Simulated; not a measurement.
# Formation energy of PdSb (rocksalt structure)

Level of theory: DFT, PBE, scalar-relativistic, no spin polarisation; plane waves to 420 eV with PAW datasets, Γ-centred 12×12×12 mesh, 0.05 eV Gaussian smearing; PAW files: the program's generated set soft_2.

The start was a prototype's sites filled with these elements. The Crystallography Open Database lists the compound in space group P63/mmc, so this is a trial structure.

It takes space group Fm-3m (No. 225, cubic). Conventional cell: a = 5.553 Å, b = 5.553 Å, c = 5.553 Å, α = 90.00°, β = 90.00°, γ = 90.00°. Pd (site symmetry m-3m) is surrounded by 6 Sb at 2.78 Å. Sb (site symmetry m-3m) has 6 Pd at 2.78 Å as nearest neighbours. (Shells end 15 % past the nearest neighbour.)

The elements were computed in their standard states with the same datasets, cutoff and functional. Absolute energies hang on the potentials; compare differences alone.

Energy of the relaxed cell (2 atoms, smearing extrapolated to zero): -13457.810 eV. Elements, in eV/atom: Pd -6972.851, Sb -6484.489.

Q: What is the formation energy?

A: [-13457.810 − (1 × -6972.851 + 1 × -6484.489)] / 2 = -0.23 eV/atom, or -23 kJ per mole of atoms.

The value is for 0 K, without zero-point energy. A negative value shows stability against the elements alone, not against other compounds or structures.

With 33 valence electrons in the calculation's cell and no magnetic order, the bands, two electrons each, can't all be full or empty: band theory demands a metal. (Only strong correlation, outside this picture, could make a Mott insulator of it.)

Spin–orbit coupling, which matters for such heavy elements, is left out. Spin polarisation wasn't tried.

Run time: the PBE single point behind this (2 atoms in its input) needed 11 s of wall time on 2 threads of Arm Neoverse V2, with a peak memory of 0.39 GiB. Launch command: `dft run input.yaml --threads 2 --pin off --max-ram 2662MiB --backend cpu --events-out ev --progress --plain --runs-dir out`. The host was shared, and the program was a development build.
